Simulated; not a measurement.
Cu Kα1 powder pattern (kinematic, no thermal factors).
```json
{"2θ (°)": "24.05", "relative intensity": "90"}
{"2θ (°)": "27.84", "relative intensity": "17"}
{"2θ (°)": "39.78", "relative intensity": "100"}
{"2θ (°)": "47.02", "relative intensity": "98"}
{"2θ (°)": "49.25", "relative intensity": "8"}
{"2θ (°)": "57.51", "relative intensity": "10"}
{"2θ (°)": "63.24", "relative intensity": "22"}
{"2θ (°)": "65.08", "relative intensity": "8"}
{"2θ (°)": "72.20", "relative intensity": "35"}
{"2θ (°)": "77.36", "relative intensity": "29"}
{"2θ (°)": "85.75", "relative intensity": "17"}
```

The pattern is computed from a structure relaxed with the program, DFT PBE, scalar-relativistic, plane waves, PAW. No spin polarisation. Its elements are Br, F, Ta.

**Question.** Give the structure.

**Answer.** TaBrF$_{4}$.
Space group F-43m (No. 216). a = 6.405 Å, b = 6.405 Å, c = 6.405 Å, α = 90.00°, β = 90.00°, γ = 90.00°
```csv
atom,site,symmetry,x,y,z
Ta,4d,-43m,0.2500,0.2500,0.7500
Br,4a,-43m,0.0000,0.0000,0.0000
F,16e,.3m,0.1237,0.3763,0.1237
```

A pattern alone doesn't exclude other cells with like lines; this is the one computed.

Another cell of TaBrF4 relaxed alike, in P4/mmm, lies 1.52 eV/atom lower, so this cell isn't the stable form at this level.

The structure comes from a generated guess; another structure or a mixture of phases may lie lower.

Wall times with 6 atoms in the input, where recorded: PBE cell relaxation (2 runs), 21 s to 2.1 min each; PBE single point, 95 s. They ran on one thread of Intel Xeon Platinum 8488C (Sapphire Rapids). Launch command: `dft run input.yaml --threads 1 --pin off --max-ram 2560MiB --backend cpu --events-out ev --progress --plain --runs-dir out`. Each time covers all that its run computed. The hosts were shared, and the program was a development build.
